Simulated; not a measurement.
# Strain and the gap of SrZrO3 (cubic perovskite)

SrZrO3 (cubic perovskite), relaxed with r2SCAN in a plane-wave code. Space group Pm-3m (No. 221), cubic; conventional cell a = 4.148 Å, 14.27 Å³ an atom. Sr is surrounded by 12 O at 2.93 Å; Zr is surrounded by 6 O at 2.07 Å; O is surrounded by 2 Zr at 2.07 Å and 4 Sr at 2.93 Å.

The axes x, y and z are those of this cell:
```
CELL_PARAMETERS angstrom
4.14767 0.00000 0.00000
0.00000 4.14767 0.00000
0.00000 0.00000 4.14767
ATOMIC_POSITIONS crystal
Sr 0.00000 0.00000 0.00000
Zr 0.50000 0.50000 0.50000
O 0.50000 0.50000 0.00000
O 0.50000 0.00000 0.50000
O 0.00000 0.50000 0.50000
```

Unstrained: The PBE gap is indirect, 3.365 eV (R to Γ), below the direct gap of 3.652 eV at Γ. With r2SCAN the valence top lies at R and the conduction bottom at Γ, 3.903 eV higher; the smallest vertical gap, at Γ, is 4.216 eV. HSE06 gives an indirect gap of 4.861 eV, from R to Γ; the least direct gap is 5.263 eV at Γ. Meshes: PBE 6×6×6, r2SCAN 6×6×6, HSE06 4×4×4. Strains are changes of length per length, and xy shears are angles. After each strain the atoms were relaxed again with r2SCAN within the symmetry that the strain leaves, so tilts or polar shifts that break it weren't tested; points keep the names that they have in the unstrained zone. The values are computed, spin-unpolarised, and not measurements.

Changes of the least gap in eV (an overlap counts as a negative gap):
```tsv
strain	volume change (%)	space group	PBE	r2SCAN	HSE06	energy rise, r2SCAN (meV/atom)
uniaxial +1.5 % along x	+1.5	P4/mmm	-0.070	-0.074	-0.072	3.3
epitaxial +4.0 % in the xy plane, free normal strain -1.62 %	+6.4	P4/mmm	-0.289	-0.310	-0.302	48.4
epitaxial +2.5 % in the xy plane, free normal strain -1.07 %	+3.9	P4/mmm	-0.191	-0.203	-0.199	19.9
xy shear, engineering strain (angle) -1.0 %	0.0	Cmmm	-0.039	-0.039	-0.041	0.4
```

Uniaxial +1.5 % along x, other directions held. HSE06: the gap goes from 4.861 to 4.789 eV (-0.072 eV). Stress change with r2SCAN, compression positive: xx -4.73, yy -1.14, zz -1.14 GPa.

Epitaxial +4.0 % in the xy plane, free normal strain -1.62 %. HSE06: the gap goes from 4.861 to 4.559 eV (-0.302 eV). Stress change with r2SCAN, compression positive: xx -12.41, yy -12.41, zz +0.01 GPa.

Epitaxial +2.5 % in the xy plane, free normal strain -1.07 %. HSE06: the gap goes from 4.861 to 4.662 eV (-0.199 eV). Stress change with r2SCAN, compression positive: xx -8.39, yy -8.39, zz +0.03 GPa.

Xy shear, engineering strain (angle) -1.0 %. HSE06: the gap goes from 4.861 to 4.820 eV (-0.041 eV). Stress change with r2SCAN, compression positive: xx 0.00, yy 0.00, zz +0.01, xy +0.80 GPa.

The meshes of the hybrids are coarse, so their gaps aren't converged to the digits shown.

Wall times with 5 atoms in the input: PBE single point (5 runs), 2.8 to 4.3 s each; r2SCAN single point (5 runs), 6 to 9.5 s each; HSE06 single point (5 runs), 49 to 61 s each. They ran on 2 threads of Arm Neoverse V1. Launch command: `dft run input.yaml --threads 2 --pin off --max-ram 2211MiB --backend cpu --events-out ev --progress --plain --runs-dir out`. Each time covers all that its run computed. The hosts were shared, so the times are rough. The program was a development build.
